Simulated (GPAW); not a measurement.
# TiO (Pm-3m) in GPAW: a series of runs

Runs on TiO. Level: LDA+U. Tasks: single point from a typed occupation.

All numbers are computed with GPAW 26.7.0; they aren't measurements. Logs are shortened: lines on timing, memory, paths and dates and some standing lists are left out, and cuts for length are marked. The log counts tension as positive stress, the text compression.

**1. The crystal as given**

Symmetry: Pm-3m, No. 221, cubic system. The conventional cell has a = 2.708 Å, b = 2.708 Å, c = 2.708 Å, α = 90.00°, β = 90.00°, γ = 90.00°. Ti (site symmetry m-3m) has 8 O at 2.35 Å as nearest neighbours. Around O (site symmetry m-3m) lie 8 Ti at 2.35 Å.

The cell comes from a database or a generator and needn't be the stable form of this composition.

**2. Single point from a typed occupation, LDA+U, collinear spin, ferromagnetic start**

File run.py:

```python
import numpy as np
from ase import Atoms
from ase.units import Ha
from gpaw import PW
from gpaw.dft import DFT
from gpaw.hubbard import aoom

atoms = Atoms(['Ti', 'O'],
              cell=[[2.70834008, 0.0, 0.0],
                    [0.0, 2.70834008, 0.0],
                    [0.0, 0.0, 2.70834008]],
              scaled_positions=[[0.0, 0.0, 0.0],
                                [0.5, 0.5, 0.5]],
              pbc=True)
atoms.set_initial_magnetic_moments([2.0, 0.0])

def hold(setup, l, U, n_smm):
    """Build the Hubbard potential of this atom from a typed occupation matrix."""
    free = setup.hubbard_u.calculate

    def calculate(setup, D_sii):
        energy, dH_sii = free(setup, D_sii)
        m = 2 * l + 1
        first = np.cumsum([0] + [2 * x + 1 for x in setup.l_j])
        blocks = [slice(first[j], first[j] + m) for j, x in enumerate(setup.l_j) if x == l]
        for s, n_mm in enumerate(n_smm):
            _, V_ii = aoom(D_sii[s], l, setup.l_j, setup.n_j, setup.N0_q)
            for i1 in blocks:
                for i2 in blocks:
                    V_ii[i1, i2] *= U / Ha / 2 * (np.eye(m) - 2 * np.array(n_mm))
            dH_sii[s] = V_ii
        return energy, dH_sii

    setup.hubbard_u.calculate = calculate
    return free

# occupation matrices [spin][m][m'] in real spherical harmonics, m = -l ... l
start = {
    0: [[[0.1431, -0.0661, 0.2758, -0.1597, 0.129],
         [-0.0661, 0.1789, -0.0616, -0.1124, -0.3551],
         [0.2758, -0.0616, 0.561, -0.3906, 0.1174],
         [-0.1597, -0.1124, -0.3906, 0.4122, 0.227],
         [0.129, -0.3551, 0.1174, 0.227, 0.7048]],
        [[0.0, 0.0, 0.0, 0.0, 0.0],
         [0.0, 0.0, 0.0, 0.0, 0.0],
         [0.0, 0.0, 0.0, 0.0, 0.0],
         [0.0, 0.0, 0.0, 0.0, 0.0],
         [0.0, 0.0, 0.0, 0.0, 0.0]]],
}

dft = DFT(atoms,
          mode=PW(600),
          xc='LDA',
          kpts={'size': (7, 7, 7), 'gamma': True},
          occupations={'name': 'methfessel-paxton', 'order': 0, 'width': 0.05},
          setups={0: ':d,2.0'},
          nbands=21,
          convergence={'density': 0.0001, 'energy': 1e-05},
          maxiter=120,
          symmetry={'point_group': False},
          converge=False,
          txt='gpaw.txt')
free = {a: hold(dft.setups[a], l, 2, start[a]) for a, l in {0: 2}.items()}
dft.converge(steps=12)
for a, calculate in free.items():
    dft.setups[a].hubbard_u.calculate = calculate
dft.converge()
print(f'Energy: {dft.calculate_energy():.6f} eV')
print('Forces (eV/A):')
print(dft.calculate_forces().round(4))
print('Stress (eV/A^3):', dft.calculate_stress().round(6))
print('Moments:', dft.magmoms()[1][:, 2].round(3))
dft.write_converged()
dft.write_gpw_file('gs.gpw')
for a, l in {0: 2}.items():
    setup = dft.setups[a]
    for s, D_ii in enumerate(dft.density.D_asii[a]):
        n_mm = aoom(D_ii, l, setup.l_j, setup.n_j, setup.N0_q)[0]
        print(f'atom {a} spin {s} trace {n_mm.trace():.4f} eigenvalues', *np.linalg.eigvalsh(n_mm).round(3))
        np.savetxt(f'occupation-{a}-{s}.dat', n_mm, fmt='%8.4f')
```

Potentials or basis: the program's PAW data sets (release 1.2.1) made for this functional, pw.

On the command line:

```console
$ OMP_NUM_THREADS=1 python run.py
```

gpaw.txt:

```text
Diagonalizing LCAO Hamiltonian
Converting LCAO to pw mode
   .------.
  /|      |
 * |      |
 | .-O----.
 |/      /
 Ti-----*

Atoms  # Å, Bohr magnetons
|   | symbol |        x |        y |        z |    initial magnetic moments |
|---|--------|----------|----------|----------|-----------------------------|
| 0 |     Ti | 0.000000 | 0.000000 | 0.000000 | ( 0.0000,  0.0000,  2.0000) |
| 1 |      O | 1.354170 | 1.354170 | 1.354170 | ( 0.0000,  0.0000,  0.0000) |

Unit cell  # Å
| periodic |        x |        y |        z |  lengths |    angles |
|----------|----------|----------|----------|----------|-----------|
|      yes | 2.708340 | 0.000000 | 0.000000 | 2.708340 | 90.000000 |
|      yes | 0.000000 | 2.708340 | 0.000000 | 2.708340 | 90.000000 |
|      yes | 0.000000 | 0.000000 | 2.708340 | 2.708340 | 90.000000 |

Number of symmetries: 1
Symmetry operations  # r_c * U_cc + t_c -> r_c
|   | kind |            matrix            |
|---|------|------------------------------|
| 0 |  E   |  1, 0, 0,  0, 1, 0,  0, 0, 1 |

BZ-sampling:
  Number of BZ points: 343
  Number of IBZ points: 172

  Monkhorst-Pack size: [7, 7, 7]
  Monkhorst-Pack shift: [0, 0, 0]

K-points  # in reciprocal-cell coordinates
|     |                                coordinates |     weight |
|-----|--------------------------------------------|------------|
|   0 | (  0.00000000,   0.00000000,   0.00000000) | 0.00291545 |
|   1 | (  0.00000000,   0.00000000,   0.14285714) | 0.00583090 |
|   2 | (  0.00000000,   0.00000000,   0.28571429) | 0.00583090 |
|   3 | (  0.00000000,   0.00000000,   0.42857143) | 0.00583090 |
|   4 | (  0.00000000,   0.14285714,  -0.42857143) | 0.00583090 |
|   5 | (  0.00000000,   0.14285714,  -0.28571429) | 0.00583090 |
|   6 | (  0.00000000,   0.14285714,  -0.14285714) | 0.00583090 |
|   7 | (  0.00000000,   0.14285714,   0.00000000) | 0.00583090 |
|   8 | (  0.00000000,   0.14285714,   0.14285714) | 0.00583090 |
|   9 | (  0.00000000,   0.14285714,   0.28571429) | 0.00583090 |
| ... |                                            |            |
| 171 | (  0.42857143,   0.42857143,   0.42857143) | 0.00583090 |

Plane wave coefficients: 691
Cutoff: 600.0 eV

Spin-components: 2 (collinear spins)
Bands:           21
Projectors:      11
Spin-degeneracy: 1
Datatype:        complex128

Parallelization:
  kpt:    1
  domain: 1
  band:   1

Density:
  Valence electrons: 18.0
  Components: 2
  Grid points: [16 16 16]
  Charge: 0.0  # |e|

Potential:
  Grid points: [16 16 16]

species:
  Ti:
    name:    Titanium
    Z:       22.0
    valence: 12
    core:    10
    charge:  0.0  # [|e|]
    Hubbard: {U: 2.0,  # eV
              l: 2,
              scale: True}
    compensation charges:
      type: gauss
      rc: 0.38  # [Å]
      lmax: 2
    cutoffs:
      filter: 2.23  # [Å]
      core: 1.02  # [Å]
    projectors
    | kind |    occ | energy [eV] | rcut [Å] |
    |------|--------|-------------|----------|
    |   3s |  2.000 |     -62.257 |    1.270 |
    |   4s |  2.000 |      -4.593 |    1.270 |
    |   3p |  6.000 |     -38.791 |    1.058 |
    |   4p |  0.000 |      -1.536 |    1.058 |
    |   3d |  2.000 |      -4.463 |    1.058 |
    |    d |        |      22.748 |    1.058 |

    Using partial waves for Ti as LCAO basis

  O:
    name:    Oxygen
    Z:       8.0
    valence: 6
    core:    2
    charge:  0.0  # [|e|]
    compensation charges:
      type: gauss
      rc: 0.21  # [Å]
      lmax: 2
    cutoffs:
      filter: 1.17  # [Å]
      core: 0.83  # [Å]
    projectors
    | kind |    occ | energy [eV] | rcut [Å] |
    |------|--------|-------------|----------|
    |   2s |  2.000 |     -23.752 |    0.688 |
    |   2p |  4.000 |      -9.195 |    0.598 |
    |    s |        |       3.459 |    0.688 |
    |    p |        |      18.016 |    0.598 |
    |    d |        |       0.000 |    0.619 |

    Using partial waves for O as LCAO basis

Reference energy: -25201.857128  # eV

eigensolver:
  PPCG
  Converge bands: occupied
  niter=2

density mixing:
  MSR1-Mixer
  Pratt-step length: 0.05
  Maximum mixing coefficient: 0.75
  Old densities: 10
  SVD Regularization: 0.005
  Good broyden scale: 1.0
  Trust region scale: 1.0
  Backstep threshold: 4.0
  History deletion threshold: 6.0
  Fourier metric: weight=20.0, sigma=0.015

occupation numbers:
  Methfessel-Paxton:
    width: 0.0500  # eV
    order: 0

poisson solver:
  ecut: 4800.0  # eV

xc functional:
  name: None

convergence criteria:
- Maximum integral of absolute [dens]ity change: 0.0001 electrons / valence electron
- Maximum [total energy] change in last 3 cyles: 1e-05 eV / valence electron
- Maximum integral of absolute [eigenst]ate change: 4e-08 eV^2 / valence electron
maximum number of iterations: 120

SCF iterations
|iter     | |      energy | eigst |  dens |  magmom |
|---------|-|-------------|-------|-------|---------|
|iter:   1| |  -15.842244 | -0.21 |       |  +2.0028|
|iter:   2| |  -16.550369 | -2.41 | -0.90 |  +1.9547|
|iter:   3| |  -15.584337 | -2.03 | -0.98 |  +1.8903|
|iter:   4| |  -15.412969 | -3.20 | -1.24 |  +1.7956|
|iter:   5| |  -15.352895 | -3.38 | -1.35 |  +1.5630|
|iter:   6| |  -15.336991 | -3.84 | -1.62 |  +1.3216|
|iter:   7| |  -15.362048 | -4.41 | -1.91 |  +1.1639|
|iter:   8| |  -15.389044 | -4.38 | -1.95 |  +1.0635|
|iter:   9| |  -15.430024 | -4.47 | -2.04 |  +0.9757|
|iter:  10| |  -15.520399 | -3.99 | -2.15 |  +0.8526|
|iter:  11| |  -15.563476 | -5.27 | -2.53 |  +0.8233|
convergence criteria:
- Maximum integral of absolute [dens]ity change: 0.0001 electrons / valence electron
- Maximum [total energy] change in last 3 cyles: 1e-05 eV / valence electron
- Maximum integral of absolute [eigenst]ate change: 4e-08 eV^2 / valence electron
maximum number of iterations: 120

SCF iterations
|iter     | |      energy | eigst |  dens |  magmom |
|---------|-|-------------|-------|-------|---------|
|iter:   1| |  -15.570207 | -7.66c|       |  +0.8361|
|iter:   2| |  -15.812255 | -3.79 | -3.48 |  +0.8359|
|iter:   3| |  -15.851849 | -4.35 | -1.39 |  +0.7728|
|iter:   4| |  -15.820329 | -4.58 | -1.40 |  +0.8229|
|iter:   5| |  -15.813990 | -5.79 | -1.40 |  +0.8331|
|iter:   6| |  -15.813677 | -7.98c| -1.39 |  +0.8336|
|iter:   7| |  -15.813738 | -8.58c| -1.39 |  +0.8335|
|iter:   8| |  -15.813687c| -8.82c| -1.39 |  +0.8336|
|iter:   9| |  -15.813712c| -9.45c| -1.39 |  +0.8336|
|iter:  10| |  -15.813698c| -9.94c| -1.39 |  +0.8336|
|iter:  11| |  -15.813706c|-10.44c| -1.39 |  +0.8336|
|iter:  12| |  -15.813701c|-10.96c| -1.39 |  +0.8336|
|iter:  13| |  -15.813704c|-11.44c| -1.39 |  +0.8336|
|iter:  14| |  -15.813702c|-11.96c| -1.39 |  +0.8336|
|iter:  15| |  -15.813703c|-12.45c| -1.39 |  +0.8336|
|iter:  16| |  -15.813703c|-12.96c| -1.39 |  +0.8336|
|iter:  17| |  -15.813703c|-13.44c| -1.39 |  +0.8336|
|iter:  18| |  -15.813703c|-13.95c| -1.39 |  +0.8336|
|iter:  19| |  -15.813703c|-14.44c| -1.39 |  +0.8336|
|iter:  20| |  -15.813703c|-14.95c| -1.39 |  +0.8336|
[... 5 lines left out ...]
|iter:  26| |  -15.813703c|-17.92c| -1.39 |  +0.8336|
|iter:  27| |  -15.813703c|-18.42c| -1.39 |  +0.8336|
|iter:  28| |  -15.813703c|-18.92c| -1.39 |  +0.8336|
|iter:  29| |  -15.813703c|-19.41c| -1.39 |  +0.8336|
|iter:  30| |  -15.813703c|-19.91c| -1.39 |  +0.8336|
|iter:  31| |  -15.813703c|-20.41c| -1.39 |  +0.8336|
|iter:  32| |  -15.813703c|-20.91c| -1.39 |  +0.8336|
|iter:  33| |  -15.813703c|-21.71c| -1.39 |  +0.8336|
|iter:  34| |  -15.813703c|-22.43c| -1.39 |  +0.8336|
|iter:  35| |  -15.813703c|-22.94c| -1.39 |  +0.8336|
|iter:  36| |  -15.812133 | -7.17 | -1.39 |  +0.8361|
|iter:  37| |  -15.812136 | -8.86c| -1.39 |  +0.8361|
|iter:  38| |  -15.812138c|-10.18c| -1.39 |  +0.8361|
|iter:  39| |  -15.863080 | -4.17 | -1.39 |  +0.7548|
|iter:  40| |  -15.914166 | -4.14 | -1.41 |  +0.6701|
|iter:  41| |  -15.962738 | -4.12 | -1.46 |  +0.5782|
|iter:  42| |  -15.895596 | -3.80 | -1.55 |  +0.7030|
|iter:  43| |  -15.832854 | -3.96 | -1.43 |  +0.8046|
|iter:  44| |  -15.877052 | -4.71 | -1.39 |  +0.7390|
|iter:  45| |  -15.904082 | -5.04 | -1.40 |  +0.6991|
|iter:  46| |  -16.004943 | -3.53 | -1.42 |  +0.4921|
|iter:  47| |  -16.065046 | -3.77 | -1.64 |  +0.3108|
|iter:  48| |  -16.089782 | -3.88 | -1.99 |  +0.1447|
|iter:  49| |  -16.091143 | -4.57 | -2.45 |  +0.1436|
|iter:  50| |  -16.091394 | -5.44 | -2.56 |  +0.1566|
|iter:  51| |  -16.091574 | -6.28 | -2.82 |  +0.1725|
|iter:  52| |  -16.091716 | -6.24 | -3.17 |  +0.1806|
|iter:  53| |  -16.091722c| -7.32 | -3.78 |  +0.1823|
|iter:  54| |  -16.091725c| -7.75c| -4.15c|  +0.1818|
SCF steps: 54
Energy contributions relative to reference atoms: (reference = -25201.857128)

Energy contributions:
  Kinetic:           6.984690
  Coulomb:          -7.059016
  Zero:              0.078368
  External:          0.000000
  Xc:              -16.095234
  Entropy:          -0.001065
  Spinorbit:         0.000000
  ----------------------------
  Free energy:     -16.092257
  Extrapolated:    -16.091725

Forces  # eV/Ang
|        x |        y |       z |
|----------|----------|---------|
| -0.00000 | -0.00000 | 0.00000 |  # Ti   0
|  0.00000 |  0.00000 | 0.00000 |  # O    1

Stress tensor  # eV/Ang^3
|         x |        y |         z |
|-----------|----------|-----------|
|  0.186666 | 0.000002 | -0.000002 |
|  0.000002 | 0.186949 |  0.000002 |
| -0.000002 | 0.000002 |  0.186693 |

Total magnetic moment: (0.000000, 0.000000, 0.181764)

Local magnetic moments
|        x |        y |        z |
|----------|----------|----------|
| 0.000000 | 0.000000 | 0.134939 |  # Ti   0
| 0.000000 | 0.000000 | 0.008796 |  # O    1

Fermi level: 11.779
Eigenvalues  # (at kpt = [0.000, 0.000, 0.000])
| band index |      eig [eV] | occ [0-1] |      eig [eV] | occ [0-1] |
|------------|---------------|-----------|---------------|-----------|
|          0 |       -46.058 |     1.000 |       -45.915 |     1.000 |
|        ... |               |           |               |           |
|          2 |       -22.264 |     1.000 |       -22.124 |     1.000 |
|          3 |       -22.264 |     1.000 |       -22.122 |     1.000 |
|          4 |        -9.533 |     1.000 |        -9.507 |     1.000 |
|          5 |         7.134 |     1.000 |         7.160 |     1.000 |
|          6 |         7.134 |     1.000 |         7.160 |     1.000 |
|          7 |         7.134 |     1.000 |         7.160 |     1.000 |
[... 8 lines left out ...]
|         16 |        31.379 |     0.000 |        31.439 |     0.000 |
|         17 |        31.379 |     0.000 |        31.439 |     0.000 |
|        ... |               |           |               |           |
|         20 |        37.223 |     0.000 |        37.286 |     0.000 |

No gap
No difference between direct/indirect transitions
Writing to gs.gpw (mode='')

  __  _  _
 | _ |_)|_||  |
 |__||  | ||/\| - 26.7.0

Input parameters:
  mode=PW(ecut=600.0),
  convergence={'density': 0.0001, 'energy': 1e-05},
  kpts=MonkhorstPack(size=(7, 7, 7), gamma=True),
  maxiter=120,
  nbands=21,
  occupations=Occupations(name='methfessel-paxton', order=0, width=0.05),
  setups={0: ':d,2.0'},
  symmetry=Symmetry(point_group=False),
  xc=XC(name='LDA')
# Writing to gs.gpw (mode='')
```

It took 6.9 min on 1 thread of Intel Xeon at 2.70GHz, shared host; peak memory 0.24 GiB.

What came out:

```
Free energy            : -16.0923 eV
Pressure               : -29.9 GPa
Band gap on the k mesh : none (metal or under the smearing width)
Net moment             : 0.18 μB per cell
Site moments           : Ti +0.13; O +0.01 μB
```

Eigenvalues of the final occupation matrices:
```csv
site,spin,trace,eigenvalues
atom 1 ,1,1.22,0.07 0.07 0.07 0.51 0.51
atom 1 ,2,1.03,0.07 0.07 0.07 0.42 0.42
```

Caveat: the cutoff is short for stress and forces, so pressures can be off by a GPa or more; the occupation matrix was held by a function in the script for the first cycles and then freed; the end state hangs on it; the pressure on the cell as given is tens of GPa.

**3. Single point from a typed occupation, LDA+U, collinear spin, ferromagnetic start**

run.py: that of step 2 with these lines changed.

```diff
@@ -40,7 +40,7 @@
 start = {
-    0: [[[0.1431, -0.0661, 0.2758, -0.1597, 0.129],
-         [-0.0661, 0.1789, -0.0616, -0.1124, -0.3551],
-         [0.2758, -0.0616, 0.561, -0.3906, 0.1174],
-         [-0.1597, -0.1124, -0.3906, 0.4122, 0.227],
-         [0.129, -0.3551, 0.1174, 0.227, 0.7048]],
+    0: [[[0.78, -0.2697, 0.1909, 0.2408, -0.0664],
+         [-0.2697, 0.1038, -0.1266, -0.0432, -0.0486],
+         [0.1909, -0.1266, 0.3963, -0.1722, 0.3964],
+         [0.2408, -0.0432, -0.1722, 0.2272, -0.2934],
+         [-0.0664, -0.0486, 0.3964, -0.2934, 0.4928]],
         [[0.0, 0.0, 0.0, 0.0, 0.0],
@@ -65,3 +65,3 @@
 free = {a: hold(dft.setups[a], l, 2, start[a]) for a, l in {0: 2}.items()}
-dft.converge(steps=12)
+dft.converge(steps=14)
 for a, calculate in free.items():
```

Potentials or basis: the program's PAW data sets (release 1.2.1) made for this functional, pw.

On the command line:

```console
$ OMP_NUM_THREADS=1 python run.py
```

gpaw.txt:

```text
Diagonalizing LCAO Hamiltonian
Converting LCAO to pw mode
   .------.
  /|      |
 * |      |
 | .-O----.
 |/      /
 Ti-----*

Atoms  # Å, Bohr magnetons
|   | symbol |        x |        y |        z |    initial magnetic moments |
|---|--------|----------|----------|----------|-----------------------------|
| 0 |     Ti | 0.000000 | 0.000000 | 0.000000 | ( 0.0000,  0.0000,  2.0000) |
| 1 |      O | 1.354170 | 1.354170 | 1.354170 | ( 0.0000,  0.0000,  0.0000) |

Unit cell  # Å
| periodic |        x |        y |        z |  lengths |    angles |
|----------|----------|----------|----------|----------|-----------|
|      yes | 2.708340 | 0.000000 | 0.000000 | 2.708340 | 90.000000 |
|      yes | 0.000000 | 2.708340 | 0.000000 | 2.708340 | 90.000000 |
|      yes | 0.000000 | 0.000000 | 2.708340 | 2.708340 | 90.000000 |

Number of symmetries: 1
Symmetry operations  # r_c * U_cc + t_c -> r_c
|   | kind |            matrix            |
|---|------|------------------------------|
| 0 |  E   |  1, 0, 0,  0, 1, 0,  0, 0, 1 |

[... 215 lines left out ...]
| 0.000000 | 0.000000 | 0.008733 |  # O    1

Fermi level: 11.779
Eigenvalues  # (at kpt = [0.000, 0.000, 0.000])
| band index |      eig [eV] | occ [0-1] |      eig [eV] | occ [0-1] |
|------------|---------------|-----------|---------------|-----------|
|          0 |       -46.058 |     1.000 |       -45.915 |     1.000 |
|        ... |               |           |               |           |
|          2 |       -22.264 |     1.000 |       -22.123 |     1.000 |
|          3 |       -22.263 |     1.000 |       -22.123 |     1.000 |
|          4 |        -9.533 |     1.000 |        -9.507 |     1.000 |
|          5 |         7.134 |     1.000 |         7.160 |     1.000 |
|          6 |         7.135 |     1.000 |         7.160 |     1.000 |
|          7 |         7.135 |     1.000 |         7.160 |     1.000 |
[... 8 lines left out ...]
|         16 |        31.379 |     0.000 |        31.439 |     0.000 |
|         17 |        31.379 |     0.000 |        31.439 |     0.000 |
|        ... |               |           |               |           |
|         20 |        37.223 |     0.000 |        37.286 |     0.000 |

No gap
No difference between direct/indirect transitions
Writing to gs.gpw (mode='')

  __  _  _
 | _ |_)|_||  |
 |__||  | ||/\| - 26.7.0

Input parameters:
  mode=PW(ecut=600.0),
  convergence={'density': 0.0001, 'energy': 1e-05},
  kpts=MonkhorstPack(size=(7, 7, 7), gamma=True),
  maxiter=120,
  nbands=21,
  occupations=Occupations(name='methfessel-paxton', order=0, width=0.05),
  setups={0: ':d,2.0'},
  symmetry=Symmetry(point_group=False),
  xc=XC(name='LDA')
# Writing to gs.gpw (mode='')
```

stdout:

```text
Energy: -16.091726 eV
Forces (eV/A):
[[ 0. -0. -0.]
 [-0. -0.  0.]]
Stress (eV/A^3): [ 1.86749e-01  1.86811e-01  1.86716e-01  6.00000e-06  3.00000e-06
 -2.00000e-06]
Moments: [0.135 0.009]
atom 0 spin 0 trace 1.2150 eigenvalues 0.067 0.068 0.068 0.506 0.507
atom 0 spin 1 trace 1.0343 eigenvalues 0.066 0.066 0.066 0.418 0.418
```

occupation-0-0.dat:

```text
  0.0675   0.0000  -0.0001  -0.0000   0.0000
  0.0000   0.0675   0.0001   0.0000   0.0000
 -0.0001   0.0001   0.5059   0.0001   0.0000
 -0.0000   0.0000   0.0001   0.0675   0.0002
  0.0000   0.0000   0.0000   0.0002   0.5065
```

Run time: 11 min. Hardware: 1 thread of Intel Xeon at 2.70GHz, shared host; peak memory 0.24 GiB.

What came out:

| Item | Value |
| --- | --- |
| Free energy | -16.0923 eV |
| Pressure | -29.9 GPa |
| Band gap on the k mesh | none (metal or under the smearing width) |
| Net moment | 0.18 μB per cell |
| Site moments | Ti +0.13; O +0.01 μB |

Eigenvalues of the final occupation matrices:
```tsv
site	spin	trace	eigenvalues
atom 1 	1	1.21	0.07 0.07 0.07 0.51 0.51
atom 1 	2	1.03	0.07 0.07 0.07 0.42 0.42
```

Caveat: the cutoff is short for stress and forces, so pressures can be off by a GPa or more; the occupation matrix was held by a function in the script for the first cycles and then freed; the end state hangs on it; the pressure on the cell as given is tens of GPa. The state reached can hang on the start; a lower one may exist.
